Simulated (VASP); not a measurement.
Input of a VASP 6.6.1 run:

INCAR

```
SYSTEM = VN
ALGO = Normal
EDIFF = 1E-6
EDIFFG = -0.005
ENCUT = 600
IBRION = 2
ISIF = 3
ISMEAR = 1
LASPH = .True.
LCHARG = .False.
LMIXTAU = .True.
LREAL = .False.
LWAVE = .False.
METAGGA = R2SCAN
NELM = 120
NSW = 40
PREC = Accurate
SIGMA = 0.1
```

The input KPOINTS:

```
k-points
0
Gamma
  18 18 18
  0 0 0
```

Contents of POSCAR:

```
VN
1.0
    0.0000000000      2.0400000000      2.0400000000
    2.0400000000      0.0000000000      2.0400000000
    2.0400000000      2.0400000000      0.0000000000
V N
1 1
Direct
    0.0000000000      0.0000000000      0.0000000000
    0.5000000000      0.5000000000      0.5000000000
```

Potentials or basis: VASP PAW PBE potentials, release 64 (V_sv, N).

The run is started by

```sh
$ cat potpaw_PBE.64/V_sv/POTCAR potpaw_PBE.64/N/POTCAR > POTCAR
$ mpirun -np 1 vasp_std > vasp.out
```

Task: Predict the space group after relaxing (to 0.05 Å).

Result: Fm-3m (No. 225).

Task: What does it give for the relaxed volume?

Result: 8.65 Å³/atom.

The path:
| step | energy change (eV) | largest force (eV/Å) | pressure (GPa) | volume (Å³) |
| --- | --- | --- | --- | --- |
| 1 | 0.0000 | 0.0000 | 6.51 | 16.98 |
| 2 | 0.0102 | 0.0000 | -9.65 | 17.84 |
| 3 | -0.0065 | 0.0000 | -0.09 | 17.30 |

Caveat: the PAW data sets were made with another functional, which shifts forces and pressure a little; the run has no spin polarisation.

Cost: the r2SCAN cell relaxation behind this (2 atoms in its input) took 2.7 min (wall time) on one MPI rank of Intel Xeon 6975P-C (Granite Rapids). The host was shared with other jobs.
